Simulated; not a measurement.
# AlGaP2: the cell at several levels of theory, part 2 of 2

The system is AlGaP2, ordered on the zincblende lattice (R3m) with 4 atoms a cell, a generated structure that needn't be the ground state.

Plane waves.

## 3. Relaxing with r2SCAN

It starts from the cell of step 2.

The input, input.yaml:

```yaml
crystal:
  lattice:
    - [1.9475251167, 1.1244041504, 6.3580896222]
    - [-1.9475251167, 1.1244041504, 6.3580896222]
    - [0.0, -2.2488083008, 6.3580896222]
  atoms:
    - { symbol: Al, position: [1.0001770127, 0.0001770127, 0.0001770127] }
    - { symbol: Ga, position: [0.4999234112, 0.4999234112, 0.4999234112] }
    - { symbol: P, position: [0.3746479376, 0.3746479376, 0.3746479376] }
    - { symbol: P, position: [0.8752516385, 0.8752516385, 0.8752516385] }
kpoints:
  mp_grid: { grid: [8, 8, 8] }
hamiltonian:
  xc: r2scan
scf:
  occupations: { method: fermi_dirac, width: 0.02 }
relax:
  f_tol: 0.005
  cell: {}
```

The run is started by

```
$ dft run input.yaml --threads 2 --pin off --max-ram 2211MiB --backend cpu --events-out ev --progress --plain --runs-dir out
```

Standard output:

```text
Warning: RAYON_NUM_THREADS=2 ignored (pool sized by the plan → 2); use --threads N
basis.fft_grid_basis auto: the FFT boxes are laid along the combinations [[1, 0, -1], [0, 1, -1], [0, 0, 1]] of the cell's own vectors, 3.895, 3.895 and 6.744 Å long. The dense box has 30×30×50 points. Along the cell's own vectors, as sized, it would have 50×50×50, 2.78 times as many. Of the 6 symmetry operations that the crystal satisfies within crystal.symmetry.tolerance (time reversal apart; of a slab, those that keep its plane) the dense box along the cell's own vectors carries 6, and the one as laid loses 4 of those. basis.fft_grid_basis: typed keeps the cell's own vectors: state it where this run's energies or levels are differenced outside the engine with another run's, or held beside a run that keeps those vectors.
Engine: dft, aarch64-unknown-linux-gnu
Pseudopotentials: kind: paw
Pseudopotential: Al, paw, valence charge 3, recommended cutoff 500 eV (meta_gga), Al.paw
Pseudopotential: Ga, paw, valence charge 13, recommended cutoff 500 eV (meta_gga), Ga.paw
Pseudopotential: P, paw, valence charge 5, recommended cutoff 500 eV (meta_gga), P.paw
Functional definition: r2SCAN
  parameter k0 = 0.174
  parameter k1 = 0.065
  parameter a1 = 4.9479
  exchange = r2scan_x(k0 = k0, k1 = k1, a1 = a1)
  correlation = r2scan_c
Crystal: 4 atoms, lattice volume = 83.538 Å³
Basis set: ecut = 500 eV, 2135 PW (Γ), FFT grids on a1−a3, a2−a3, a3, exchange–correlation on 120×120×200 points (64 copies of the dense FFT grid, shifted against one another)
Bands: 17, of which v1, the nominal top of the filled ones, is band 13 counted from 1 (12 counted from 0)
Symmetry: 6 space group operations
Space group: R3m (ITA 160), of the structure as read, at distance tolerance 4.4e-5 Å
k-points: 65 of 512 (time reversal used)
Non-local potential: Al, projectors of the file, l = 0: 2, l = 1: 2, l = 2: 1
Non-local potential: Ga, projectors of the file, l = 0: 2, l = 1: 2, l = 2: 3, l = 3: 1
Non-local potential: P, projectors of the file, l = 0: 2, l = 1: 2, l = 2: 2
PAW form: soft (Blöchl's): semilocal exchange-correlation on the pseudo side does not see the compensation charge
PAW frozen core: Al, regenerated for the run's functional (the file was generated under x = pbe(κ = 0.804, μ = 0.2195149727645171), c = pbe(β = 0.06672455060314922))
PAW frozen core: Ga, regenerated for the run's functional (the file was generated under x = pbe(κ = 0.804, μ = 0.2195149727645171), c = pbe(β = 0.06672455060314922))
PAW frozen core: P, regenerated for the run's functional (the file was generated under x = pbe(κ = 0.804, μ = 0.2195149727645171), c = pbe(β = 0.06672455060314922))
PAW one-centre angular grid: Al, 302 points (default); XC on 160 Gauss nodes
PAW one-centre angular grid: Ga, 590 points (default); XC on 160 Gauss nodes
PAW one-centre angular grid: P, 302 points (default); XC on 160 Gauss nodes
Initial density: superposition of atomic densities (neutral atoms: chi_scale 0, normalization atom), corrected by the library's trained network
Initial wavefunctions: pseudopotential atomic-orbital guess
Functional: x = r2scan, c = r2scan; τ floored in thin density (d = 2e-4 eV/Å³)
SCF iter   1: F=—  HF=-5851.492316 eV  |F-HF|=—  |Δ(HF+E_count)|=         —  Δρ=6.32e-3  dr2=2.26e-2  dr2_τ=1.85e-2  ethr=1.77e-3  ⟨swp⟩=6.9  Hψ=7032  notcnv=0
preconditioner: auto → none  [insulator: Δε(μ)=1.874 eV  Ē_g=12.940 eV  σ=0.020 eV  W_gap=1.00  n_scr=16 (ndim 8)  ℏωp=20.7 eV  f_vac=0.000  D(μ)=0.00/eV (n_scr^D=0)  ε∞_Penn≈3.6]
SCF iter   2: F=—  HF=-5851.528654 eV  |F-HF|=—  |Δ(HF+E_count)|=   3.63e-2  Δρ=2.19e-3  dr2=6.56e-3  dr2_τ=1.14e-4  ethr=8.71e-5  ⟨swp⟩=3.1  Hψ=3004  notcnv=0
SCF iter   3: F=—  HF=-5851.526792 eV  |F-HF|=—  |Δ(HF+E_count)|=   1.86e-3  Δρ=1.54e-3  dr2=1.35e-3  dr2_τ=1.71e-5  ethr=2.52e-5  ⟨swp⟩=2.7  Hψ=2295  notcnv=0  defer=1
SCF iter   4: F=—  HF=-5851.527264 eV  |F-HF|=—  |Δ(HF+E_count)|=   4.71e-4  Δρ=7.36e-4  dr2=1.37e-3  dr2_τ=1.03e-5  ethr=5.17e-6  ⟨swp⟩=3.3  Hψ=2537  notcnv=0
SCF iter   5: F=—  HF=-5851.526954 eV  |F-HF|=—  |Δ(HF+E_count)|=   3.09e-4  Δρ=1.44e-4  dr2=2.23e-5  dr2_τ=1.65e-7  ethr=5.17e-6  ⟨swp⟩=2.0  Hψ=1529  notcnv=0
SCF iter   6: F=—  HF=-5851.526947 eV  |F-HF|=—  |Δ(HF+E_count)|=   7.06e-6  Δρ=5.40e-5  dr2=3.06e-6  dr2_τ=4.19e-8  ethr=8.59e-8  ⟨swp⟩=2.3  Hψ=2063  notcnv=0
SCF iter   7: F=—  HF=-5851.526947 eV  |F-HF|=—  |Δ(HF+E_count)|=   1.51e-7  Δρ=1.38e-5  dr2=2.51e-7  dr2_τ=3.07e-9  ethr=1.18e-8  ⟨swp⟩=2.2  Hψ=1580  notcnv=0
SCF iter   8: F=-5851.526947 eV  HF=-5851.526947 eV  |F-HF|=1.12e-8  |Δ(HF+E_count)|=   3.20e-8  Δρ=3.20e-6  dr2=1.75e-8  dr2_τ=5.72e-10  ethr=3.85e-10  ⟨swp⟩=5.4  Hψ=4327  notcnv=0
SCF 1 converged in 8 iterations: F = -5851.526947 eV  dr2 = 1.75e-8
relax step   1: F+E_penalty+E_count = -5851.52694720 eV  Δ(F+E_penalty+E_count) = +0.000e0 eV  max|allowed force component| = 6.246e-2 eV/Å  Δτ_max = 0.0000 Å  P = -1.917 GPa  Ω = 83.538 Å³  (8 SCF iters, dr2 threshold 1.00e-7 eV, accepted)
Crystal: 4 atoms, lattice volume = 82.035 Å³
Basis set: ecut = 500 eV, 2093 PW (Γ), FFT grids on a1−a3, a2−a3, a3, exchange–correlation on 120×120×200 points (64 copies of the dense FFT grid, shifted against one another)
Initial density: handed on by an earlier stage of this run
Initial wavefunctions: those handed on with the density
iter 1 solved again at ethr=3.53e-6 eV; its pass at ethr=3.10e-3 eV (dr2=9.17e-4 eV) is discarded
SCF iter   1: F=—  HF=-5851.534880 eV  |F-HF|=—  |Δ(HF+E_count)|=         —  Δρ=8.78e-4  dr2=9.47e-4  dr2_τ=7.58e-4  ethr=3.53e-6  ⟨swp⟩=2.0  Hψ=7539  notcnv=0
preconditioner: auto → none  [insulator: Δε(μ)=1.896 eV  Ē_g=12.904 eV  σ=0.020 eV  W_gap=1.00  n_scr=16 (ndim 8)  ℏωp=20.9 eV  f_vac=0.000  D(μ)=0.00/eV (n_scr^D=0)  ε∞_Penn≈3.6]
SCF iter   2: F=—  HF=-5851.538461 eV  |F-HF|=—  |Δ(HF+E_count)|=   3.58e-3  Δρ=4.54e-4  dr2=2.52e-4  dr2_τ=2.57e-6  ethr=3.53e-6  ⟨swp⟩=2.1  Hψ=1889  notcnv=0
SCF iter   3: F=—  HF=-5851.538523 eV  |F-HF|=—  |Δ(HF+E_count)|=   6.21e-5  Δρ=2.83e-4  dr2=2.75e-4  dr2_τ=2.52e-6  ethr=9.68e-7  ⟨swp⟩=2.8  Hψ=2189  notcnv=0
SCF iter   4: F=—  HF=-5851.538453 eV  |F-HF|=—  |Δ(HF+E_count)|=   6.95e-5  Δρ=8.44e-5  dr2=7.05e-6  dr2_τ=1.35e-7  ethr=9.68e-7  ⟨swp⟩=2.1  Hψ=1508  notcnv=0
SCF iter   5: F=—  HF=-5851.538452 eV  |F-HF|=—  |Δ(HF+E_count)|=   9.91e-7  Δρ=3.20e-5  dr2=9.03e-7  dr2_τ=1.85e-8  ethr=2.71e-8  ⟨swp⟩=2.1  Hψ=1627  notcnv=0
SCF iter   6: F=-5851.538452 eV  HF=-5851.538452 eV  |F-HF|=2.76e-8  |Δ(HF+E_count)|=   1.73e-7  Δρ=1.26e-5  dr2=8.63e-8  dr2_τ=2.06e-9  ethr=1.54e-9  ⟨swp⟩=5.1  Hψ=4213  notcnv=0
SCF 2 converged in 6 iterations: F = -5851.538452 eV  dr2 = 8.63e-8
relax step   2: F+E_penalty+E_count = -5851.53845237 eV  Δ(F+E_penalty+E_count) = -1.151e-2 eV  max|allowed force component| = 9.380e-3 eV/Å  Δτ_max = 0.0041 Å  P = -0.395 GPa  Ω = 82.035 Å³  energy of the carried Pulay correction = +2.522e-4 eV  (6 SCF iters, dr2 threshold 4.00e-7 eV, accepted)
Crystal: 4 atoms, lattice volume = 81.653 Å³
iter 1 solved again at ethr=2.45e-7 eV; its pass at ethr=3.10e-3 eV (dr2=6.36e-5 eV) is discarded
SCF iter   1: F=—  HF=-5851.538732 eV  |F-HF|=—  |Δ(HF+E_count)|=         —  Δρ=2.38e-4  dr2=6.45e-5  dr2_τ=5.19e-5  ethr=2.45e-7  ⟨swp⟩=2.9  Hψ=7288  notcnv=0
preconditioner: auto → none  [insulator: Δε(μ)=1.888 eV  Ē_g=12.919 eV  σ=0.020 eV  W_gap=1.00  n_scr=16 (ndim 8)  ℏωp=21.0 eV  f_vac=0.000  D(μ)=0.00/eV (n_scr^D=0)  ε∞_Penn≈3.6]
SCF iter   2: F=—  HF=-5851.538978 eV  |F-HF|=—  |Δ(HF+E_count)|=   2.46e-4  Δρ=1.25e-4  dr2=1.92e-5  dr2_τ=1.66e-7  ethr=2.45e-7  ⟨swp⟩=2.0  Hψ=1640  notcnv=0
SCF iter   3: F=—  HF=-5851.538984 eV  |F-HF|=—  |Δ(HF+E_count)|=   5.22e-6  Δρ=7.82e-5  dr2=2.32e-5  dr2_τ=1.47e-7  ethr=7.40e-8  ⟨swp⟩=3.0  Hψ=2262  notcnv=0
SCF iter   4: F=—  HF=-5851.538978 eV  |F-HF|=—  |Δ(HF+E_count)|=   5.67e-6  Δρ=2.26e-5  dr2=4.64e-7  dr2_τ=8.47e-9  ethr=7.40e-8  ⟨swp⟩=2.1  Hψ=1479  notcnv=0
SCF iter   5: F=-5851.538978 eV  HF=-5851.538978 eV  |F-HF|=1.66e-9  |Δ(HF+E_count)|=   7.08e-8  Δρ=7.62e-6  dr2=4.87e-8  dr2_τ=1.59e-9  ethr=1.54e-9  ⟨swp⟩=5.2  Hψ=4064  notcnv=0
SCF 3 converged in 5 iterations: F = -5851.538978 eV  dr2 = 4.87e-8
relax step   3: F+E_penalty+E_count = -5851.53897781 eV  Δ(F+E_penalty+E_count) = -5.254e-4 eV  max|allowed force component| = 2.390e-3 eV/Å  Δτ_max = 0.0008 Å  P = +0.017 GPa  Ω = 81.653 Å³  energy of the carried Pulay correction = +3.169e-4 eV  (5 SCF iters, dr2 threshold 4.00e-7 eV, accepted)
Initial wavefunctions: pseudopotential atomic-orbital guess (no wavefunctions were taken with the density)
iter 1 solved again at ethr=3.83e-7 eV; its pass at ethr=3.10e-3 eV (dr2=9.97e-5 eV) is discarded
SCF iter   1: F=—  HF=-5851.538673 eV  |F-HF|=—  |Δ(HF+E_count)|=         —  Δρ=2.29e-5  dr2=1.90e-7  dr2_τ=9.69e-8  ethr=3.83e-7  ⟨swp⟩=3.7  Hψ=10528  notcnv=0
preconditioner: auto → none  [insulator: Δε(μ)=1.889 eV  Ē_g=12.917 eV  σ=0.020 eV  W_gap=1.00  n_scr=16 (ndim 8)  ℏωp=21.0 eV  f_vac=0.000  D(μ)=0.00/eV (n_scr^D=0)  ε∞_Penn≈3.6]
SCF iter   2: F=—  HF=-5851.538671 eV  |F-HF|=—  |Δ(HF+E_count)|=   1.31e-6  Δρ=1.36e-5  dr2=7.71e-8  dr2_τ=4.41e-9  ethr=7.30e-10  ⟨swp⟩=2.7  Hψ=2109  notcnv=0
SCF iter   3: F=—  HF=-5851.538671 eV  |F-HF|=—  |Δ(HF+E_count)|=   7.94e-8  Δρ=5.31e-6  dr2=1.28e-7  dr2_τ=7.59e-10  ethr=2.96e-10  ⟨swp⟩=2.1  Hψ=1969  notcnv=0
SCF iter   4: F=—  HF=-5851.538671 eV  |F-HF|=—  |Δ(HF+E_count)|=   3.30e-8  Δρ=1.27e-6  dr2=8.87e-10  dr2_τ=5.32e-11  ethr=2.96e-10  ⟨swp⟩=2.1  Hψ=1898  notcnv=0
SCF iter   5: F=—  HF=-5851.538671 eV  |F-HF|=—  |Δ(HF+E_count)|=  6.26e-10  Δρ=4.08e-7  dr2=6.75e-11  dr2_τ=2.95e-12  ethr=3.41e-12  ⟨swp⟩=3.0  Hψ=2334  notcnv=0
SCF iter   6: F=-5851.538671 eV  HF=-5851.538671 eV  |F-HF|=3.64e-12  |Δ(HF+E_count)|=  5.64e-11  Δρ=9.61e-8  dr2=8.26e-12  dr2_τ=7.48e-13  ethr=1.00e-12  ⟨swp⟩=5.1  Hψ=4255  notcnv=0
SCF 4 converged in 6 iterations: F = -5851.538671 eV  dr2 = 8.26e-12
relax step   4: F+E_penalty+E_count = -5851.53867124 eV  Δ(F+E_penalty+E_count) = +3.066e-4 eV  max|allowed force component| = 2.400e-3 eV/Å  Δτ_max = 0.0000 Å  P = +0.015 GPa  Ω = 81.653 Å³  stress off target by 2.08e-2 GPa  SCF on the basis re-selected at this cell (its energy is not comparable with the rows above)  (6 SCF iters)
basis re-selected at this cell: Δ(F+E_penalty+E_count) = +3.066e-4 eV, ΔP = -0.002 GPa vs the last step (what re-selecting the basis moved, of the pressure what is left beyond the Pulay correction that the steps carried, after the strain that the cell walked since its last selection, with what the two solves' SCF thresholds leave and, on support functions, any second-order correction that the steps lacked; it is no measure of the basis error at this ecutwfc). This SCF's stress stands 2.08e-2 GPa from its target on what of the cell is left free (relax.cell.stress_tol is 5.00e-2 GPa) and its largest allowed force component is 2.40e-3 eV/Å (relax.f_tol is 5.00e-3 eV/Å): within both
SCF converged after 6 iterations
Free energy (F): -5851.538671 eV
Harris-Foulkes:  -5851.538671 eV  (|F-HF|=3.64e-12)
Internal energy: -5851.538671 eV  (E = F + TS)
E sigma→0 (E₀):  -5851.538671 eV
Fermi energy:    6.779675 eV
--- Per-component energies (eV) ---
  E_band       = -74.543970
  E_kinetic    = 279.359781
  E_local      = -2656.051610  (includes V_loc(G=0)·N_el)
  E_nonlocal   = 503.965643
  E_hartree    = 1227.114146
  E_xc         = -216.553551
  E_vxc        = -221.360983  (∫ρ·V_xc dr)
  E_paw        = -3629.128887  (= ΣΔE_a)
  E_vpaw       = -444.763182  (= ΣTr[D̂ρ^β])
  E_aug_tail   = -0.000041  (compensation charges beyond the density's cutoff)
  E_vtau       = 10.078175  (kinetic-family band-sum trace: ∫τ·v_τ [+ j·A + Jᵃ·Aᵃ] dr)
  E_ewald      = -1359.349291
  E_core_change = -0.894862  (= ΣΔE_core)
  E_smearing   = -0.000000  (= −TS)
  E_closure    = 0.000000  (closes the sum)
  Σ components = -5851.538671   (vs F -5851.538671, Δ=0.00e0)
--- Forces (eV/Å), atoms counted from 1 ---
  atom   1  Al    -0.00000000    -0.00000000    -0.00111584
  atom   2  Ga     0.00000000    -0.00000000     0.00239515
  atom   3  P      0.00000000    -0.00000000     0.00092000
  atom   4  P      0.00000000     0.00000000    -0.00221881
  max |Σ_I F_I| component: 1.95e-5 eV/Å
--- Stress (GPa, compression-positive) ---
        0.020821       0.000000       0.000000
        0.000000       0.020821      -0.000000
        0.000000      -0.000000       0.004695
  P = ⅓ Tr σ = 0.0154 GPa (0.154 kbar)
--- Relaxed structure (3 steps of the walk, 3 accepted, 1 SCFs on fresh bases) ---
  F+E_penalty+E_count = -5851.53867124 eV   max|allowed force component| = 2.400e-3 eV/Å   (the final SCF, on the basis selected at the relaxed cell)
  cell:  # Å, volume = 81.6529 Å³
    - [1.9325469237002353, 1.1157564866199132, 6.311331155379062]
    - [-1.9325469237002353, 1.1157564866199132, 6.311331155379062]
    - [-7.080100002590336e-18, -2.2315129732398264, 6.311331155379062]
  atoms:
    - { symbol: Al, position: [1.0001862371054442, 0.00018623710544424243, 0.0001862371054440759] }
    - { symbol: Ga, position: [0.4998881662882877, 0.4998881662882877, 0.4998881662882877] }
    - { symbol: P, position: [0.3749047525246085, 0.3749047525246085, 0.3749047525246085] }
    - { symbol: P, position: [0.8750208440816598, 0.8750208440816598, 0.8750208440816598] }
```

Run time: 78 s. Hardware: 2 threads of Arm Neoverse N1, shared host; peak memory 0.55 GiB.

The path of the relaxation:

```csv
step,energy change (meV/atom),largest force (eV/Å),pressure (GPa),volume (Å³/atom)
1,0.0,0.0625,-1.92,20.884
2,-2.9,0.0094,-0.39,20.509
3,-3.0,0.0024,0.02,20.413
4,-2.9,0.0024,0.02,20.413
```

Step 4 solves the same cell on a plane-wave basis chosen anew, so the energy can jump there without a move.

The table lists every geometry solved, with passes on a fresh basis, whose energies don't compare exactly with the rows above.

|  | before | after | change |
| --- | --- | --- | --- |
| a (Å) | 3.895 | 3.865 | -0.77 % |
| c (Å) | 19.074 | 18.934 | -0.74 % |
| volume (Å³/atom) | 20.884 | 20.413 | -2.26 % |
| shortest distance (Å) | 2.382 | 2.365 | -0.70 % |
| space group | R3m | R3m | same |

## 4. All levels compared

What follows sums up all 2 parts.

```
 level  a (Å)   c (Å)  volume (Å³/atom)  space group  SCF geometries
   PBE  3.895  19.074            20.884          R3m               8
r2SCAN  3.865  18.934            20.413          R3m               4
```

From the start to the first minimum the volume moved by +20.4 %. r2SCAN gives the smallest cell and PBE the largest; they differ by 2.3 % in volume, a mean of 0.8 % in length.
